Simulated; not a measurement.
`BCBF` + acetic acid → `CC(=O)OBF` + `BC` at 700 K and 1 bar (ligand exchange at a B–C bond).

Isolated molecules relaxed with PBE0-D4/def2-TZVP; ΔE leaves out vibrations. CBS: MP2 limit from def2 TZ/QZ plus the TZ coupled-cluster correction, frozen cores. This one scheme is used for every species. Each species was taken in one conformer, which may not be the lowest.

| species | CCSD(T)/CBS energy (Eh) | H − E (kJ/mol) | S (J/(mol·K)) |
| --- | --- | --- | --- |
| `BCBF` | -190.47993 | 227.2 | 398.6 |
| `CC(=O)O` | -228.87529 | 215.3 | 365.4 |
| `CC(=O)OBF` | -353.55713 | 250.6 | 449.7 |
| `BC` | -65.83255 | 189.6 | 311.0 |

H − E and S are ideal-gas, rigid-rotor, harmonic terms from PBE0-D4/def2-TZVP, for one conformer and one mirror image of each species. 1 Eh = 2625.50 kJ/mol, R = 8.31446 J/(mol·K).

Q: By hand: ΔE, ΔH, ΔS and ΔG.

A: ΔE = (-353.55713) + (-65.83255) − (-190.47993) − (-228.87529) = -0.03446 Eh = -90.5 kJ/mol. Δ(H − E) = 250.6 + 189.6 − 227.2 − 215.3 = -2.3, so ΔH = -92.8 kJ/mol. ΔS = 449.7 + 311.0 − 398.6 − 365.4 = -3.3 J/(mol·K). ΔG = -92.8 − 700 × (-3.3)/1000 = -90.5 kJ/mol.

Q: By hand: the equilibrium constant, and the temperature at which ΔG would vanish if ΔH and ΔS stayed fixed.

A: log₁₀ K = −ΔG/(RT ln 10) = 6.8. ΔG = 0 at ΔH/ΔS = 28121 K, far beyond where these terms or the molecules hold.

The number of gas molecules stays the same, so ΔS is small and ΔH decides. A doubt of 5 kJ/mol in ΔE shifts log₁₀ K by 0.4 here. Other conformers and mirror images would add mixing entropy, several J/(mol·K) or more a flexible species. These are equilibria of isolated gas molecules and say nothing of rates. Largest T1 diagnostic: 0.015 (customary marks: 0.02 for closed shells, 0.045 for open ones).

Wall times of runs on species here (7 to 10 atoms): PBE0-D4/def2-TZVP relaxation (4 runs), 12 to 22 s each; PBE0-D4/def2-TZVP vibrational analysis (4 runs), 38 s to 1.7 min each. They ran on 2 to 4 threads of Arm Neoverse V2 (where recorded). Some hosts were shared, so the times are rough. The program was a development build.
